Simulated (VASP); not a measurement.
**A VASP 6.6.1 single-point calculation on SrSnO3**

INCAR

```
IBRION = -1
NSW = 0
LREAL = .FALSE.
PREC = Accurate
ENCUT = 520
LWAVE = .FALSE.
NELM = 120
ISMEAR = 0
EDIFF = 0.0001
LASPH = .TRUE.
ISIF = 2
LCHARG = .FALSE.
NBANDS = 29
SIGMA = 0.01
GGA = CA
```

KPOINTS

```
KPOINTS created by Atomic Simulation Environment
0
Gamma
6 6 6
0 0 0
```

POSCAR

```
Sr Sn O
 1.0000000000000000
     4.0599181135998306   -0.0000000000000000    0.0000000000000000
    -0.0000000000000000    4.0599181135998306    0.0000000000000000
     0.0000000000000000   -0.0000000000000000    4.0599181135998306
 Sr  Sn  O
   1   1   3
Cartesian
  0.0000000000000000  0.0000000000000000 -0.0000000000000000
  2.0299590567999153  2.0299590567999153  2.0299590567999153
  2.0299590567999153  2.0299590567999153  0.0000000000000000
  2.0299590567999153 -0.0000000000000000  2.0299590567999153
  0.0000000000000000  2.0299590567999153  2.0299590567999153
```

The recommended LDA PAW datasets give the neutral cell 42 valence electrons.

Command

```
mpirun -np 1 vasp_std
```

**Question.** Predict the outcome of this run.

**Answer.** It converged. Results: gap between bands v and c on the k mesh 1.32 eV; least direct gap on the k mesh 2.18 eV; pressure -4.0 GPa. Band v is the last that the valence electrons fill when counted band by band, and c is the next.

OSZICAR

```
N       E                     dE             d eps       ncg     rms          rms(c)
DAV:   1     0.444974042371E+03    0.44497E+03   -0.21464E+04  1213   0.198E+03
DAV:   2     0.849023080027E+01   -0.43648E+03   -0.41322E+03  1323   0.505E+02
DAV:   3    -0.377972267626E+02   -0.46287E+02   -0.45717E+02  1312   0.151E+02
DAV:   4    -0.397190024405E+02   -0.19218E+01   -0.19126E+01  1686   0.299E+01
DAV:   5    -0.397779917873E+02   -0.58989E-01   -0.58921E-01  1571   0.448E+00    0.166E+01
DAV:   6    -0.351482846610E+02    0.46297E+01   -0.18537E+01  1539   0.536E+01    0.122E+01
DAV:   7    -0.351506460352E+02   -0.23614E-02   -0.16519E+00  1355   0.693E+00    0.752E+00
DAV:   8    -0.350872328858E+02    0.63413E-01   -0.40067E-01  1339   0.442E+00    0.102E+00
DAV:   9    -0.350654469175E+02    0.21786E-01   -0.10311E-01  1640   0.304E+00    0.234E-01
DAV:  10    -0.350659810038E+02   -0.53409E-03   -0.65131E-03  1404   0.532E-01    0.853E-02
DAV:  11    -0.350660120337E+02   -0.31030E-04   -0.22263E-04  1383   0.121E-01
   1 F= -.35066012E+02 E0= -.35066012E+02  d E =-.189184E-65
```

Standard output (part)

```
POSCAR found type information on POSCAR SrSnO
 POSCAR found :  3 types and       5 ions
 LDA part: xc-table for (Slater(with rela. corr.)+CA(PZ))
 , standard interpolation
 POSCAR, INCAR and KPOINTS ok, starting setup
 WAVECAR not read
 entering main loop
```

On sound settings LDA gives a gap of 1.32 eV on its mesh and a pressure of -4.1 GPa for the intended cell.

Cost: the VASP run behind this (5 atoms in its input) took 23 s (wall time) on one MPI rank of Intel Xeon Platinum 8488C. The host was shared with other jobs.
